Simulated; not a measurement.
**LaO (CsCl-type structure)**

Computed with an electronic-structure code (plane waves, PAW, 420 eV cutoff): PBE, scalar-relativistic, no spin polarisation, 12×12×12 k-mesh, Gaussian smearing of 0.05 eV; PAW files: the program's generated set soft_2.

```cif
data_structure
_symmetry_space_group_name_H-M 'P 1'
_symmetry_Int_Tables_number 1
_cell_length_a 3.1601
_cell_length_b 3.1601
_cell_length_c 3.1601
_cell_angle_alpha 90.000
_cell_angle_beta 90.000
_cell_angle_gamma 90.000
_cell_volume 31.56
loop_
_atom_site_label
_atom_site_type_symbol
_atom_site_fract_x
_atom_site_fract_y
_atom_site_fract_z
_atom_site_occupancy
La1 La 0.00000 0.00000 0.00000 1
O1 O 0.50000 0.50000 0.50000 1
```

This is a trial structure made by placing the elements on a prototype's sites, so it needn't be the stable form.

```json
{"Space group": "Pm-3m (No. 221)", "Volume": "15.78 Å³/atom", "Band gap": "zero (metallic)", "Bader charges": "La 1.33; O -1.33 e", "Formation energy from the elements (0 K, uncorrected)": "-2.25 eV/atom", "Bulk modulus (Birch–Murnaghan)": "121 GPa", "Pressure derivative B0′": "4.6"}
```

Q: Estimate the f electrons (orthogonalised atomic orbitals) at this level of theory (PBE).

A: La 0.29.

Q: Estimate the density of states at the Fermi level at this level of theory (PBE).

A: about 0.5 states/(eV·atom).

With 17 valence electrons in the calculation's cell and no magnetic order, the bands, two electrons each, can't all be full or empty: band theory demands a metal. (Only strong correlation, outside this picture, could make a Mott insulator of it.) A formal count (La³⁺, O²⁻) leaves 1 electron a formula unit beyond the anions' closed shells. It goes into the bands above the anion p states, which fits the metal found.

These numbers lack spin–orbit coupling. Spin polarisation wasn't tried.

Cost: 8 of the runs behind this (PBE single point; inputs of 2 atoms) took 1 to 7.3 s of wall time each (median 1.1 s), on 2 threads of Arm Neoverse V2. Launch command: `dft run input.yaml --threads 2 --pin off --max-ram 2662MiB --backend cpu --events-out ev --progress --plain --runs-dir out`. The hosts were shared, and the program was a development build.
